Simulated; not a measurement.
Method: DFT PBE+D3(BJ), scalar-relativistic, plane waves, PAW. All cells share a 420 eV cutoff and Γ-centred k meshes spaced at most about 0.3 Å⁻¹ (about 0.25 or finer for metals, 2π included). No spin polarisation.

Each guess is relaxed in cell and atoms at zero pressure, on a coarse mesh first where it starts far from rest and then on a converged one. The steps can't lower the symmetry of the start, but it can rise. Energies are static (0 K, no zero-point motion).

Two unrelaxed guesses for Rb2As:

A.

```xyz
3
Lattice="7.1237 0.0000 0.0000 0.0000 7.1237 0.0000 0.0000 0.0000 7.0978" Properties=species:S:1:pos:R:3 pbc="T T T"
Rb    3.5619    3.5619    5.1689
Rb    3.5619    3.5619    1.9289
As    0.0000    0.0000    0.0000
```

B.

```xyz
3
Lattice="-3.5619 3.5619 7.0978 3.5619 -3.5619 7.0978 3.5619 3.5619 -7.0978" Properties=species:S:1:pos:R:3 pbc="T T T"
Rb    0.0000    0.0000    5.1689
Rb    0.0000    0.0000    9.0267
As    0.0000    0.0000    0.0000
```

**Question.** Where do they end, and which end is lower?

**Answer.** B ends lower, by 69 meV/atom. A: P4/mmm at 120.1 Å³/atom → P4/mmm at 45.9 Å³/atom; B: I4/mmm at 120.1 Å³/atom → I4/mmm (MoSi2 (C11b) type) at 36.7 Å³/atom. Counting As atoms around Rb (those within 1.25 times the shortest such distance or 1.15 times the sum of covalent radii), the end of A has Rb 4 and the end of B has Rb 5. End of A. Conventional cell: a = 4.119 Å, c = 8.119 Å. Rb is surrounded by 4 As at 3.47 Å, 1 Rb at 3.76 Å, 4 Rb at 4.12 Å and 1 Rb at 4.36 Å; around As lie 8 Rb at 3.47 Å and 4 As at 4.12 Å. End of B. Conventional cell: a = 4.437 Å, c = 11.175 Å. Rb has 1 Rb at 3.41 Å, 4 As at 3.57 Å, 4 Rb at 3.82 Å, 1 As at 3.88 Å and 4 Rb at 4.44 Å; around As lie 8 Rb at 3.57 Å, 2 Rb at 3.88 Å and 4 As at 4.44 Å.

Ends held by symmetry can be saddle points. In I4/mmm, P4/mmm an odd number of electrons in the primitive cell allows no gap without spin; a larger cell or a magnetic state could open one.
